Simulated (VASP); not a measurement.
Runs of VASP 6.6.1 on ZrH. The structure is orthorhombic, space group Cccm (No. 66). Conventional cell: a = 4.549 Å, b = 4.614 Å, c = 5.001 Å, α = 90.00°, β = 90.00°, γ = 90.00°. Zr (site symmetry 2/m) is surrounded by 4 H at 2.05 Å. H (site symmetry 222) has 4 Zr at 2.05 Å as nearest neighbours. The cell was built by a generator and needn't be a form met in nature.

```csv
task,level,cell,k mesh,k mesh for the DOS,occupations for the DOS,gap on the mesh (eV),pressure (GPa),relaxed volume (Å³/atom),largest force (eV/Å)
single point,r2SCAN,"Cccm, 13.12 Å³/atom",11 × 11 × 7,-,-,none,-0.1,-,-
single point,r2SCAN,"P-3m1, 13.02 Å³/atom",12 × 12 × 6,-,-,none,(b),-,0.06
relaxation of cell and atoms,PBE,relaxed,11 × 11 × 7,-,-,none,0.0,13.12,-
relaxation of cell and atoms,PBE,relaxed,12 × 12 × 6,-,-,none,0.1,13.01,0.01
single point,r2SCAN,"P4/nmm, 13.22 Å³/atom",11 × 11 × 7,-,-,none,0.0,-,(a)
```

Alike in all rows: potentials or basis VASP PAW PBE potentials, release 64 (Zr_sv, H); no spin polarisation; cutoff (eV) 520; smearing gaussian 0.1 eV.

Problem. Estimate the missing entries.

Solution. (a) 0.02; (b) -0.2.

Caveats: the PAW data sets were made with another functional, which shifts forces and pressure a little (some runs).

A k mesh can miss the band edges, and the runs leave out spin-orbit coupling on Zr.

A gap of «none» marks a metal or a gap under the smearing width.

Wall times with 4 atoms in the input: PBE cell relaxation (2 runs), 65 s to 2.5 min each; r2SCAN single point (3 runs), 2.2 to 4 min each. They ran on one MPI rank of Intel Xeon 6975P-C (Granite Rapids). Launch command: `mpirun -np 1 vasp_std > vasp.out`. The times give a sense of scale, and aren't a controlled comparison. The hosts were shared with other jobs, which can slow a run.
